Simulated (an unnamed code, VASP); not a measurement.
## AlAu2: VASP beside the unnamed code

```xyz
3
Lattice="0.0000 2.9028 2.9028 2.9028 0.0000 2.9028 2.9028 2.9028 0.0000" Properties=species:S:1:pos:R:3 pbc="T T T"
Al    0.0000    0.0000    0.0000
Au    1.4514    1.4514    1.4514
Au    4.3542    4.3542    4.3542
```

Alike in both runs: task relaxation of cell and atoms; functional PBE; k mesh 6 × 6 × 6; occupations gaussian, width 0.1 eV; no spin polarisation.

|  | VASP | unnamed code |
| --- | --- | --- |
| version | VASP 6.6.1 | unnamed code |
| potentials or method | VASP PAW PBE potentials, release 64 (Al, Au) | scalar-relativistic, plane waves, PAW |
| plane-wave cutoff (eV) | 600 | 420 |
| valence electrons in the cell | 25 | 41 |

```tsv
	VASP	unnamed code	unnamed code less VASP
gap on the k mesh at the Fermi level, each at its own relaxed structure (eV)	none	none	-
relaxed volume (Å³/atom)	18.98	18.93	-0.048
relaxed cell length with the largest relative difference (Å)	4.318	4.315	-0.0036
energy change over the relaxation (meV/atom)	-167	-170	-2.9
```

A gap of «none» marks a metal or a gap that the smearing closes. The two sets of potentials don't hold the same shells in valence.

Caveats: the volume moved by over 15 % (VASP). The runs have no spin-orbit coupling, so splittings on Au are missing.

Cost of the runs:

|  | VASP | unnamed code |
| --- | --- | --- |
| wall time | not given | 4.6 s |
| run on | 1 core | 1 thread |
| processor | AMD EPYC 7R43 (Zen 3) | Intel Xeon Platinum 8375C (Ice Lake) |
| launch command | `mpirun -np 1 vasp_std > vasp.out` | `dft run input.yaml --threads 1 --pin off --max-ram 2560MiB --backend cpu --events-out ev --progress --plain --runs-dir out` |

Each time is that of a single run on a shared host, so it is rough. The unnamed code's time covers its whole relaxation, of 4 steps. The unnamed code was a development build.
